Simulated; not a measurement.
The calculation used DFT PBE, scalar-relativistic, plane waves, PAW. Settings: cutoff 420 eV, Γ-centred meshes spaced at most about 0.3 Å⁻¹, and about 0.25 Å⁻¹ or finer for metals (2π included), Gaussian smearing. No spin polarisation.

Each guess is relaxed in cell and atoms at zero pressure, on a coarse mesh first where it starts far from rest and then on a converged one. The steps can't lower the symmetry of the start, but it can rise. Energies are static (0 K, no zero-point motion).

Two unrelaxed guesses for Y3NbN4:

A.

```yaml
crystal:
  lattice:
    - [5.09810, 0.00000, 0.00000]
    - [0.00000, 5.09810, 0.00000]
    - [0.00000, 0.00000, 5.09810]
  atoms:
    - { symbol: Y, position: [0.00000, 0.50000, 0.50000] }
    - { symbol: Y, position: [0.50000, 0.00000, 0.50000] }
    - { symbol: Y, position: [0.50000, 0.50000, 0.00000] }
    - { symbol: Nb, position: [0.00000, 0.00000, 0.00000] }
    - { symbol: N, position: [0.26268, 0.26268, 0.26268] }
    - { symbol: N, position: [0.73732, 0.73732, 0.26268] }
    - { symbol: N, position: [0.26268, 0.73732, 0.73732] }
    - { symbol: N, position: [0.73732, 0.26268, 0.73732] }
```

B.

```yaml
crystal:
  lattice:
    - [4.16353, 0.00000, 0.00000]
    - [0.00000, 4.16353, 0.00000]
    - [0.00000, 0.00000, 7.89558]
  atoms:
    - { symbol: Y, position: [0.00000, 0.50000, 0.26582] }
    - { symbol: Y, position: [0.50000, 0.00000, 0.26582] }
    - { symbol: Y, position: [0.00000, 0.00000, 0.80162] }
    - { symbol: Nb, position: [0.50000, 0.50000, 0.55557] }
    - { symbol: N, position: [0.00000, 0.50000, 0.93369] }
    - { symbol: N, position: [0.50000, 0.00000, 0.93369] }
    - { symbol: N, position: [0.00000, 0.00000, 0.37458] }
    - { symbol: N, position: [0.50000, 0.50000, 0.78166] }
```

Question: Do they relax into the same structure? If not, which is lower?

Answer: No. A ends lower, by 1.50 eV/atom. A: P-43m at 16.6 Å³/atom → P-43m at 17.0 Å³/atom; B: P4mm at 17.1 Å³/atom → P4mm at 26.9 Å³/atom. Counting N atoms around Nb and Y (those within 1.25 times the shortest such distance or 1.15 times the sum of covalent radii, 1.27 where that leaves under three; a plus sign parts nearer from farther groups; a slash parts the counts of unlike sites), the end of A has Y 4, Nb 4 and the end of B has Y 1+2/4+1, Nb 1. End of A. Conventional cell: a = 5.144 Å. Y is surrounded by 4 N at 2.31 Å, 4 Nb at 3.64 Å and 8 Y at 3.64 Å; Nb is surrounded by 4 N at 2.01 Å and 12 Y at 3.64 Å; N is surrounded by 1 Nb at 2.01 Å and 3 Y at 2.31 Å. End of B. Conventional cell: a = 4.630 Å, c = 10.023 Å. Y on a site of symmetry 2mm is surrounded by 1 N at 2.10 Å, 2 N at 2.32 Å, 6 Y at 3.27–3.45 Å and 2 Nb at 3.62 Å; Nb has 1 N at 1.66 Å and 4 Y at 3.62 Å; N on a site of symmetry 2mm is surrounded by 1 Y at 2.10 Å and 2 Y at 2.36 Å; 3 more sites not described.

Ends held by symmetry can be saddle points. No dispersion correction is applied, so the spacing and binding between layers, chains or molecules are poorly described (P4mm), and this can change margins and order among such cells.
